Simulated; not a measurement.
# TiO: pressure against volume, part 2 of 2

How stiff is TiO, and at what volume does the pressure vanish? The cell is scaled evenly, atoms carried along, and solved with LAPW, PAW and all-electron datasets made for the crystal.

DFT PBE; a cell built from a prototype (rocksalt type), not taken from measurement. «Crystal datasets» are all-electron PAW datasets made for this crystal.

### 7 Volume × 1.02, LAPW

File input.yaml:

```yaml
crystal:
  lattice:
    - [0.0, 2.154740576, 2.154740576]
    - [2.154740576, 0.0, 2.154740576]
    - [2.154740576, 2.154740576, 0.0]
  atoms:
    - { symbol: Ti, position: [0.0, 0.0, 0.0] }
    - { symbol: O, position: [0.5, 0.5, 0.5] }
kpoints:
  mp_grid: { grid: [14, 14, 14] }
scf:
  occupations: { method: fermi_dirac, width: 0.05 }
hamiltonian:
  xc: pbe
  pseudopotentials: { kind: all_electron, lapw: { basis_error: 0.0005 } }
output:
  forces: true
  stress: true
  eigenvalues: true
```

The log of the run, shortened:

```text
LAPW: plane waves up to 9.838 Å⁻¹, error target 5.0e-4 eV per atom; small_component_spin mean_spin; O in spheres of 0.993 Å, 8 of its electrons in bands, Dirac shells []; Ti in spheres of 1.161 Å, 20 of its electrons in bands, Dirac shells []
[...]
Pseudopotentials: kind: all_electron
Pseudopotential: Ti, LAPW, valence charge 20, Koelling and Harmon's equation, gaussian nucleus
Pseudopotential: O, LAPW, valence charge 8, Koelling and Harmon's equation, gaussian nucleus
Functional definition: PBE
[...]
Crystal: 2 atoms, lattice volume = 20.009 Å³
Basis set: ecut = 368.76163005566883 eV, 331 PW (Γ), exchange–correlation at level 2
Bands: 18, of which v1, the nominal top of the filled ones, is band 14 counted from 1 (13 counted from 0)
Symmetry: 48 space group operations
Space group: Fm-3m (ITA 225), of the structure as read, at distance tolerance 2.7e-5 Å
k-points: 104 of 2744
[...]
the basis was enlarged: its passes take 352.4 KiB over the memory plan, 1 of 1 planned eigensolver slots
[...]
SCF iter   8: F=-25283.798843 eV  HF=-25283.798843 eV  |F-HF|=5.18e-9  |Δ(HF+E_count)|=   6.88e-7  Δρ=4.44e-6  dr2=4.03e-9  ethr=6.22e-9  ⟨swp⟩=2.0  Hψ=6189  notcnv=0
[...]
SCF converged after 8 iterations
Free energy (F): -25283.798843 eV
[...]
E sigma→0 (E₀):  -25283.793757 eV
Entropy (-TS):   -0.010171 eV (-5.085 meV/atom)
Fermi energy:    17.474544 eV
[...]
--- Forces (eV/Å), atoms counted from 1 ---
  atom   1  Ti     0.00000000    -0.00000000    -0.00000000
  atom   2  O      0.00000000    -0.00000000    -0.00000000
[...]
--- Stress (GPa, compression-positive) ---
       -4.234249      -0.000000       0.000000
       -0.000000      -4.234249      -0.000000
        0.000000      -0.000000      -4.234249
  P = ⅓ Tr σ = -4.2342 GPa (-42.342 kbar)
--- Band table (eV; the first three rows and the last of 104) ---
[... band rows left out ...]
[...]
```

It took 24 s on 1 thread, shared host.

In short: pressure -4.23 GPa; no gap.

### 8 Volume × 1.02, PAW

Edit input.yaml of step 7 so:

```diff
@@ -14,3 +14,3 @@
   xc: pbe
-  pseudopotentials: { kind: all_electron, lapw: { basis_error: 0.0005 } }
+  pseudopotentials: { kind: paw }
 output:
@@ -19 +19,2 @@
   eigenvalues: true
+  efg: { contact_densities: true }
```

The log of the run, shortened:

```text
[...]
[... 4 set-up lines as earlier in the session ...]
[...]
Crystal: 2 atoms, lattice volume = 20.009 Å³
Basis set: ecut = 420 eV, 387 PW (Γ), exchange–correlation on 48×48×48 points (8 copies of the dense FFT grid, shifted against one another)
Bands: 13, of which v1, the nominal top of the filled ones, is band 9 counted from 1 (8 counted from 0)
[... 2 set-up lines as earlier in the session ...]
k-points: 104 of 2744
[...]
SCF iter   1: F=—  HF=-3069.185840 eV  |F-HF|=—  |Δ(HF+E_count)|=         —  Δρ=3.99e-3  dr2=3.11e-3  ethr=1.77e-3  ⟨swp⟩=4.8  Hψ=13992  notcnv=0
[...]
  atom   1  Ti    -0.00000000     0.00000000    -0.00000000
  atom   2  O      0.00000000    -0.00000000    -0.00000000
[...]
--- Stress (GPa, compression-positive) ---
       -4.210509      -0.000000       0.000000
       -0.000000      -4.210509       0.000000
        0.000000      -0.000000      -4.210509
  P = ⅓ Tr σ = -4.2105 GPa (-42.105 kbar)
--- PAW observables at the nuclei: V_zz in 10²¹ V/m², potentials from the cell's mean, atoms counted from 1 ---
  atom   1  Ti V_zz =    +0.000000   η = 0.0000   by run symmetry: forbidden
            electrostatic potential = -2533.496159 V   contact ρ = 56777.205927 e/Å³
  atom   2  O  V_zz =    -0.000000   η = 0.0000   by run symmetry: forbidden
            electrostatic potential = -628.122552 V   contact ρ = 2155.859789 e/Å³
--- Band table (eV; the first three rows and the last of 104) ---
  k-point 0: bands = ["-40.9773", "-17.0410", "-17.0410", "-17.0410", "-5.1050", "11.4974", "11.4974", "11.4974", "16.0962", "16.0962", "16.0962", "17.3680", "17.3680", "17.6889", "29.2313", "35.7637", "35.7637"]
[...]
```

It took 4.5 s on 1 thread, shared host.

Result: pressure -4.21 GPa; no gap.

### 9 Volume × 1.06, LAPW

File input.yaml:

```yaml
crystal:
  lattice:
    - [0.0, 2.1825467471, 2.1825467471]
    - [2.1825467471, 0.0, 2.1825467471]
    - [2.1825467471, 2.1825467471, 0.0]
  atoms:
    - { symbol: Ti, position: [0.0, 0.0, 0.0] }
    - { symbol: O, position: [0.5, 0.5, 0.5] }
kpoints:
  mp_grid: { grid: [14, 14, 14] }
scf:
  occupations: { method: fermi_dirac, width: 0.05 }
hamiltonian:
  xc: pbe
  pseudopotentials: { kind: all_electron, lapw: { basis_error: 0.0005 } }
output:
  forces: true
  stress: true
  eigenvalues: true
```

The log of the run, shortened:

```text
LAPW: plane waves up to 9.715 Å⁻¹, error target 5.0e-4 eV per atom; small_component_spin mean_spin; O in spheres of 1.006 Å, 8 of its electrons in bands, Dirac shells []; Ti in spheres of 1.177 Å, 18 of its electrons in bands, Dirac shells []
[...]
[... 1 set-up line as earlier in the session ...]
Pseudopotential: Ti, LAPW, valence charge 18, Koelling and Harmon's equation, gaussian nucleus
[... 2 set-up lines as earlier in the session ...]
[...]
Crystal: 2 atoms, lattice volume = 20.793 Å³
Basis set: ecut = 359.5605639674587 eV, 331 PW (Γ), exchange–correlation at level 2
Bands: 17, of which v1, the nominal top of the filled ones, is band 13 counted from 1 (12 counted from 0)
[... 2 set-up lines as earlier in the session ...]
k-points: 104 of 2744
[...]
the basis was enlarged: its passes take 352.4 KiB over the memory plan, 1 of 1 planned eigensolver slots
[...]
SCF iter   8: F=-25283.759933 eV  HF=-25283.759933 eV  |F-HF|=2.17e-9  |Δ(HF+E_count)|=   5.11e-7  Δρ=3.13e-6  dr2=2.00e-9  ethr=5.06e-9  ⟨swp⟩=2.0  Hψ=5881  notcnv=0
[...]
SCF converged after 8 iterations
Free energy (F): -25283.759933 eV
[...]
E sigma→0 (E₀):  -25283.754511 eV
Entropy (-TS):   -0.010843 eV (-5.421 meV/atom)
Fermi energy:    16.728048 eV
[...]
--- Forces (eV/Å), atoms counted from 1 ---
  atom   1  Ti     0.00000000    -0.00000000     0.00000000
  atom   2  O      0.00000000    -0.00000000    -0.00000000
[...]
--- Stress (GPa, compression-positive) ---
      -11.396036       0.000000       0.000000
        0.000000     -11.396036       0.000000
        0.000000       0.000000     -11.396036
  P = ⅓ Tr σ = -11.3960 GPa (-113.960 kbar)
--- Band table (eV; the first three rows and the last of 104) ---
[... band rows left out ...]
[...]
```

Run time: 21 s. Hardware: 1 thread, shared host.

Result: pressure -11.40 GPa; no gap.

### 10 Volume × 1.06, PAW

Edit input.yaml of step 9 so:

```diff
@@ -14,3 +14,3 @@
   xc: pbe
-  pseudopotentials: { kind: all_electron, lapw: { basis_error: 0.0005 } }
+  pseudopotentials: { kind: paw }
 output:
@@ -19 +19,2 @@
   eigenvalues: true
+  efg: { contact_densities: true }
```

The log of the run, shortened:

```text
[...]
[... 4 set-up lines as earlier in the session ...]
[...]
Crystal: 2 atoms, lattice volume = 20.793 Å³
Basis set: ecut = 420 eV, 411 PW (Γ), exchange–correlation on 48×48×48 points (8 copies of the dense FFT grid, shifted against one another)
Bands: 13, of which v1, the nominal top of the filled ones, is band 9 counted from 1 (8 counted from 0)
[... 2 set-up lines as earlier in the session ...]
k-points: 104 of 2744
[...]
SCF iter   1: F=—  HF=-3069.146906 eV  |F-HF|=—  |Δ(HF+E_count)|=         —  Δρ=3.80e-3  dr2=2.63e-3  ethr=1.77e-3  ⟨swp⟩=4.9  Hψ=13939  notcnv=0
[...]
  atom   1  Ti    -0.00000000    -0.00000000     0.00000000
  atom   2  O      0.00000000     0.00000000     0.00000000
[...]
--- Stress (GPa, compression-positive) ---
      -11.356698      -0.000000       0.000000
       -0.000000     -11.356698       0.000000
        0.000000       0.000000     -11.356698
  P = ⅓ Tr σ = -11.3567 GPa (-113.567 kbar)
--- PAW observables at the nuclei: V_zz in 10²¹ V/m², potentials from the cell's mean, atoms counted from 1 ---
  atom   1  Ti V_zz =    -0.000000   η = 0.0000   by run symmetry: forbidden
            electrostatic potential = -2532.645711 V   contact ρ = 56776.843758 e/Å³
  atom   2  O  V_zz =    -0.000000   η = 0.0000   by run symmetry: forbidden
            electrostatic potential = -627.456696 V   contact ρ = 2156.048538 e/Å³
--- Band table (eV; the first three rows and the last of 104) ---
  k-point 0: bands = ["-41.7258", "-17.8115", "-17.8115", "-17.8115", "-5.5660", "10.9093", "10.9093", "10.9093", "15.4243", "15.4243", "15.4243", "16.6343", "16.6343", "16.7008", "28.3956", "34.5737", "34.5737"]
[...]
```

Wall time 3.6 s (1 thread, shared host).

This run gives: pressure -11.36 GPa; no gap.

### 11 Volume × 1.06, crystal datasets

Edit input.yaml of step 10 so:

```diff
@@ -14,3 +14,3 @@
   xc: pbe
-  pseudopotentials: { kind: paw }
+  pseudopotentials: { kind: all_electron, datasets: crystal }
 output:
```

The log of the run, shortened:

```text
[...]
band count auto-derived: 15 (N_el = 18.0; filled up to band 9; 13 by the electrons, moments and atoms)
[...]
[... 1 set-up line as earlier in the session ...]
Pseudopotential: Ti, paw, valence charge 12, recommended cutoff 380 eV (normal), Koelling and Harmon's equation, gaussian nucleus
Pseudopotential: O, paw, valence charge 6, recommended cutoff 380 eV (normal), Koelling and Harmon's equation, gaussian nucleus
[... 1 set-up line as earlier in the session ...]
[...]
Crystal: 2 atoms, lattice volume = 20.793 Å³
Basis set: ecut = 380 eV, 339 PW (Γ), exchange–correlation on 40×40×40 points (8 copies of the dense FFT grid, shifted against one another)
Bands: 15, of which v1, the nominal top of the filled ones, is band 9 counted from 1 (8 counted from 0)
[... 2 set-up lines as earlier in the session ...]
k-points: 104 of 2744
[...]
        0.000000     -11.396386       0.000000
       -0.000000       0.000000     -11.396386
  P = ⅓ Tr σ = -11.3964 GPa (-113.964 kbar)
--- PAW observables at the nuclei: V_zz in 10²¹ V/m², potentials from the cell's mean, atoms counted from 1 ---
  atom   1  Ti V_zz =    -0.000000   η = 0.0000   by run symmetry: forbidden
            electrostatic potential = -2532.599628 V   contact ρ = 56824.263173 e/Å³
  atom   2  O  V_zz =    -0.000000   η = 0.0000   by run symmetry: forbidden
            electrostatic potential = -627.512570 V   contact ρ = 2156.571983 e/Å³
--- Band table (eV; the first three rows and the last of 104) ---
  k-point 0: bands = ["-41.3511", "-17.4373", "-17.4373", "-17.4373", "-5.1837", "11.2880", "11.2880", "11.2880", "15.7990", "15.7990", "15.7990", "17.0081", "17.0081", "17.0824", "28.7896"]
[...]
  guard bands above this table: 0 of the run's 15 bands, where the rule asks 2: the bands that hold charge and the lowest empty level above them stay in the table. A level can be missing at the table's top as with no guard band: raise scf.n_extra_bands
```

It took 13 s on 1 thread, shared host.

Read from it: pressure -11.40 GPa; no gap.

### 12 Fits

The rows at scale 1 come from earlier runs of the unscaled cell with the same settings.

| method | volume (Å³/atom) | F above the lowest (meV/atom) | pressure (GPa) |
| --- | --- | --- | --- |
| LAPW | 9.225 | 26.8 | 15.60 |
| LAPW | 9.612 | 2.8 | 4.67 |
| LAPW | 9.808 | 0.0 | -0.02 |
| LAPW | 10.004 | 2.7 | -4.23 |
| LAPW | 10.397 | 22.1 | -11.40 |
| PAW | 9.225 | 26.8 | 15.59 |
| PAW | 9.612 | 2.8 | 4.68 |
| PAW | 9.808 | 0.0 | -0.01 |
| PAW | 10.004 | 2.6 | -4.21 |
| PAW | 10.397 | 22.0 | -11.36 |
| crystal datasets | 9.225 | – | 15.60 |
| crystal datasets | 9.808 | – | -0.02 |
| crystal datasets | 10.397 | – | -11.40 |

### 13 What came out

What follows sums up all 2 parts.

```
                      quantity          value
     equilibrium volume (LAPW)  9.807 Å³/atom
           bulk modulus (LAPW)        222 GPa
its pressure derivative (LAPW)            4.4
      equilibrium volume (PAW)  9.808 Å³/atom
            bulk modulus (PAW)        222 GPa
 its pressure derivative (PAW)            4.5
```

A third-order Birch-Murnaghan fit to the LAPW pressures puts zero pressure at 9.81 Å³/atom, less than 0.1 % from the given cell, with a bulk modulus of 222 GPa. PAW's volume lies less than 0.01 % and its modulus -0.2 % from LAPW's. No thermal or zero-point expansion is included.
